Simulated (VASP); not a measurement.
A run of VASP 6.6.1 is set up as follows.

INCAR

```
SYSTEM = BaO
  ALGO = Fast
  EDIFF = 1E-7
  ENCUT = 520
  GGA = PS
  ISIF = 2
  ISMEAR = 0
  LASPH = .TRUE.
  LCHARG = .TRUE.
  LELF = .TRUE.
  LREAL = .FALSE.
  LVHAR = .TRUE.
  LWAVE = .FALSE.
  NBANDS = 15
  NELM = 100
  PREC = Accurate
  SIGMA = 0.05
```

The input KPOINTS:

```
k-points
0
G
  6 6 6
  0 0 0
```

The input POSCAR:

```
BaO
1.0
    0.0000000000      2.9531466269      2.9531466269
    2.9531466269      0.0000000000      2.9531466269
    2.9531466269      2.9531466269      0.0000000000
Ba O
1 1
Direct
    0.0000000000      0.0000000000      0.0000000000
    0.2500000000      0.2500000000      0.2500000000
```

Potentials or basis: VASP PAW PBE potentials, release 64 (Ba_sv, O).

Command:

```console
$ cat potpaw_PBE.64/Ba_sv/POTCAR potpaw_PBE.64/O/POTCAR > POTCAR
$ mpirun -np 1 vasp_std > vasp.out
```

(1) Predict the pressure.

(2) Predict the band gap on the k mesh.

Results:

(1) 0.4 GPa.

(2) 2.23 eV, indirect (least direct gap 3.47 eV).

Caveat: the PAW data sets were made with another functional, which shifts forces and pressure a little; spin-orbit coupling is left out, which moves the levels of the heavy elements.

Cost: the PBEsol single point behind this (2 atoms in its input) took 10 s (wall time) on one MPI rank of Intel Xeon Platinum 8488C (Sapphire Rapids). The host was shared with other jobs, which can slow a run.
